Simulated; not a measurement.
# Ti: pressure and energy change per atom against volume scale

Plane-wave DFT, scalar-relativistic PAW made under PBE with cores redone for the functional, no dispersion; the given relaxed cell is scaled uniformly, energy at zero smearing counts from the unscaled cell, pressure at the given Fermi-Dirac smearing is positive in compression. The results are calculated, by an electronic-structure code.

The cell before it is scaled or strained (space group Fm-3m, No. 225):
```
Ti
1.0
      0.0000     2.0787     2.0787
      2.0787     0.0000     2.0787
      2.0787     2.0787     0.0000
Ti
1
Direct
  0.00000 0.00000 0.00000
```

Settings of every row: spin polarised no; functional RPBE; wave cutoff 420 eV; smearing width 0.1 eV; k mesh 15x15x15.

Atom starting moment: 0 on all atoms.

Limits: the cell comes from a prototype or a list of computed structures and needn't be the stable phase.

```
row  volume scale  V (Å³/atom)  pressure (GPa)  energy change per atom (meV)
  1          0.88       15.808           15.97                         93.75
  2          0.92       16.527            9.65                         37.99
  3          0.96       17.246            4.38                          8.17
  4          1.04       18.683               ?                             ?
  5          1.08       19.401           -6.76                         34.86
  6          1.12        20.12            -9.3                         72.35
```

Question: what pressure and energy change per atom should row 4 give?

Worked fit of pressure. Take u = (V_r/V)^(2/3) − 1 with V_r = 17.246 Å³ an atom, which is twice the finite (Eulerian) strain; such expansions in the strain, on which the Birch-Murnaghan equation of state is built, carry the rest volume and the bulk modulus. The shown rows have u = 0.05976, 0.0288, 0, -0.07549, -0.09765. Least squares give pressure = 4.378 + 173.46 × u + 342.3 × u² GPa; a straight line predicts inner rows, each left out in turn, worse (root mean square 0.9 against 0.0092 GPa). The rows lie off it by 0.00, -0.01, 0.00, 0.01, 0.00. The pressure vanishes at u = -0.0266, or V = 17.96 Å³ an atom, and there the bulk modulus at fixed shape and fractions is B = −V dP/dV = (2/3)(1 + u) dP/du = 101 GPa. The withheld row has u = -0.05196, so the fit gives 4.378 + 173.46 × (-0.05196) + 342.3 × (-0.05196)² = -3.71 GPa.

The calculation gave -3.69 GPa. The fit lies 0.02 GPa (0.079 % of the column's range) below it; its largest miss of a shown row is 0.01 GPa.

Worked fit of energy change per atom. Take u = (V_r/V)^(2/3) − 1 with V_r = 17.246 Å³ an atom, which is twice the finite (Eulerian) strain; such expansions in the strain, on which the Birch-Murnaghan equation of state is built, carry the rest volume and the bulk modulus. The shown rows have u = 0.05976, 0.0288, 0, -0.07549, -0.09765. Least squares give energy change per atom = 8.152 + 642.4 × u + 13277.1 × u² meV; a straight line predicts inner rows, each left out in turn, worse (root mean square 35 against 0.54 meV). The rows lie off it by -0.21, 0.32, 0.02, -0.46, 0.32 (root mean square 0.3 meV). The withheld row has u = -0.05196, so the fit gives 8.152 + 642.4 × (-0.05196) + 13277.1 × (-0.05196)² = 10.62 meV.

The calculation gave 9.9 meV. The fit lies 0.72 meV (7.3 % of the value, 0.84 % of the column's range) above it; its largest miss of a shown row is 0.46 meV.

Run times: 7 timed runs behind this (RPBE equation of state) took 0.71 to 1.2 s of wall time each (median 0.85 s), on 2 threads of Arm Neoverse V1. The hosts were shared, and the program was a development build.
